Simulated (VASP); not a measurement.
A run of VASP 6.6.1 is set up as follows.

INCAR

```
SYSTEM = CrI2
PREC = Accurate ; ENCUT = 520
EDIFF = 1E-6 ; ISMEAR = 0
SIGMA = 0.05 ; LREAL = .FALSE.
LASPH = .TRUE. ; NELM = 150
ALGO = Fast ; ISIF = 2
LWAVE = .FALSE. ; LCHARG = .FALSE.
ISPIN = 2 ; MAGMOM = 3 0 0
LORBIT = 11 ; NUPDOWN = 0
LMAXMIX = 4 ; LDAU = .TRUE.
LDAUTYPE = 2 ; LDAUL = 2 -1
LDAUU = 8 0 ; LDAUJ = 0 0
LDAUPRINT = 1 ; GGA = PE
```

Contents of KPOINTS:

```
regular mesh
0
G
  5 5 5
  0 0 0
```

The input POSCAR:

```
CrI2
1.0
    0.0000000000      3.5951417000      3.5951417000
    3.5951417000      0.0000000000      3.5951417000
    3.5951417000      3.5951417000      0.0000000000
Cr I
1 2
Direct
    0.0000000000      0.0000000000      0.0000000000
    0.2500000000      0.2500000000      0.2500000000
    0.7500000000      0.7500000000      0.7500000000
```

Potentials or basis: VASP PAW PBE potentials, release 64 (Cr_pv, I).

Command:

```console
$ cat potpaw_PBE.64/Cr_pv/POTCAR potpaw_PBE.64/I/POTCAR > POTCAR
$ mpirun -np 1 vasp_std > vasp.out
```

Task: What does it give for the pressure?

Result: 3.6 GPa.

Eigenvalues of the final occupation matrices:
| site | spin | trace | eigenvalues |
| --- | --- | --- | --- |
| site 1 d | 1 | 1.87 | 0.02 0.02 0.02 0.91 0.91 |
| site 1 d | 2 | 2.50 | 0.00 0.00 0.83 0.83 0.83 |

Caveat: the moment is held away from its start; the total moment is fixed, so each spin has its own Fermi level. The run has no spin-orbit coupling, so splittings on I are missing.

Timing: the PBE+U single point behind this (3 atoms in its input) took 2.4 min of wall time on one MPI rank of Intel Xeon Platinum 8259CL (Skylake/Cascade Lake). The host was shared with other jobs, which can slow a run.
